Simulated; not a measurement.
This log comes from an electronic-structure code, run on Al3InAs4, ordered on the zincblende lattice (P-4m2) with 8 atoms a cell. Cell and atoms come from a relaxation with r2SCAN.

Structure:
```
CELL_PARAMETERS angstrom
4.08699 0.00000 0.00000
0.00000 4.08699 0.00000
0.00000 0.00000 11.57146
ATOMIC_POSITIONS crystal
Al 0.00000 0.00000 0.75886
As 0.00000 0.50000 0.87946
Al 0.50000 0.50000 0.00000
As 0.50000 0.00000 0.12054
Al 0.00000 0.00000 0.24114
As 0.00000 0.50000 0.35962
In 0.50000 0.50000 0.50000
As 0.50000 0.00000 0.64038
```

Output, abridged:
```
scf.n_extra_bands = 6 over 41 filled bands (N_el = 82.0): the run solves 47 bands
Functional definition: r2SCAN
Crystal: 8 atoms, lattice volume = 193.284 Å³
Basis set: ecut = 500 eV, 4963 PW (Γ)
Symmetry: 8 space group operations
Space group: P-4m2 (ITA 115)
k-points: 20 of 72
SCF converged after 7 iterations
Free energy (F): -26695.800311 eV
Fermi energy:    6.531026 eV
--- Per-component energies (eV) ---
  E_band       = -1173.974068
  E_kinetic    = 726.605942
  E_local      = -9999.893871
  E_nonlocal   = -2282.768953
  E_hartree    = 5168.964380
  E_xc         = -608.379818
  E_vxc        = -537.509319
  E_paw        = -12996.894637
  E_vpaw       = 553.268871
  E_vtau       = 28.391393
  E_ewald      = -6698.388924
  E_core_change = -5.044409
--- Forces (eV/Å), atoms counted from 1 ---
  atom   1  Al      0.00000      0.00000      0.00004
  atom   2  As      0.00000      0.00000    -0.00012
  atom   3  Al      0.00000      0.00000      0.00000
  atom   4  As      0.00000      0.00000      0.00012
  atom   5  Al      0.00000      0.00000    -0.00004
  atom   6  As      0.00000      0.00000      0.00005
  atom   7  In      0.00000      0.00000      0.00000
  atom   8  As      0.00000      0.00000    -0.00005
--- Stress (GPa, compression-positive) ---
       -0.000356       0.000000       0.000000
        0.000000      -0.000356       0.000000
        0.000000       0.000000       0.000231
  P = ⅓ Tr σ = -0.0002 GPa (-0.002 kbar)
--- Band table (eV; the first three rows and the last of 20) ---
  k-point 0: bands = […, 4.8834, 5.2438, 5.2438, 6.3603, 6.5310, 6.5310, 8.3059, 8.3265, 8.9652, 9.2478, …]
  k-point 1: bands = […, 4.8916, 5.0890, 5.7822, 5.7822, 6.1950, 6.1950, 8.3690, 8.7492, 9.2323, 9.5593, …]
  k-point 2: bands = […, 4.9175, 4.9890, 5.2233, 5.3493, 5.9349, 6.4656, 8.7280, 9.3423, 9.6297, 9.9923, …]
  k-point 19: bands = […, 3.8361, 3.8439, 3.8439, 3.8762, 3.9324, 3.9324, 9.2776, 9.2776, 9.3900, 9.3900, …]
```

Levels at the listed points, from bands.tsv (eV from the Fermi energy, bands near the gap, counted from 0):
```tsv
# k_distance	band_36	band_37	band_38	band_39	band_40	band_41	band_42	band_43	band_44
# fermi_ev = 6.531026
# [0, 0, 0] at k_distance = 0.000000
# [0, 0.5, 0] at k_distance = 0.768681
# [0.5, 0.5, 0] at k_distance = 1.537361
# [0, 0, 0.5] at k_distance = 2.657830
# [0, 0.5, 0.5] at k_distance = 3.426510
# [0.5, 0.5, 0.5] at k_distance = 4.195191
# levels_relative_to = fermi_ev
0.000	-1.287	-1.287	-0.171	0.000	0.000	1.775	1.795	2.434	2.717
0.769	-1.214	-1.171	-0.980	-0.913	-0.429	2.009	2.263	3.374	3.651
1.537	-2.918	-2.407	-2.302	-2.302	-2.211	1.760	1.760	2.153	2.844
2.658	-1.442	-0.749	-0.749	-0.336	-0.336	1.838	2.218	2.701	3.028
3.427	-1.862	-1.219	-1.212	-1.181	-0.433	2.925	2.990	3.071	3.101
4.195	-2.687	-2.687	-2.655	-2.599	-2.599	2.747	2.747	2.859	2.859
```
In order the rows are Γ, X, M, Z, R, A.

Q: Write the input file that gave this output.

A:
```yaml
crystal:
  # lattice and atoms as above
kpoints:
  mp_grid: { grid: [6, 6, 2] }
  band_path:
    path:
      - [0.0, 0.0, 0.0]
      - [0.0, 0.5, 0.0]
      - [0.5, 0.5, 0.0]
      - [0.0, 0.0, 0.5]
      - [0.0, 0.5, 0.5]
      - [0.5, 0.5, 0.5]
    npoints: 1
hamiltonian:
  xc: r2scan
scf:
  occupations: { method: fixed }
  n_extra_bands: 6
output:
  forces: true
  stress: true
  eigenvalues: true
```
The term E_vtau belongs to a meta-GGA, which reads the kinetic-energy density. A single point prints forces and stress when the output block asks for them. Keys that aren't typed take their defaults; thresholds and the kind of smearing can't be read off these lines.

Command: `dft run input.yaml --threads 4 --pin off --max-ram 6451MiB --backend cpu --events-out ev --progress --plain --runs-dir out`.

Q: It took 12 s on 4 threads of Arm Neoverse V1, on a shared host, load about 0.6 per core. What peak of host memory did it reach?

A: About 0.77 GiB.

Note: simulated data, non-magnetic, for a generated structure that need not be the stable one.

No spin-orbit coupling is included; it can move band edges with weight on the heavy atoms by tenths of an eV.
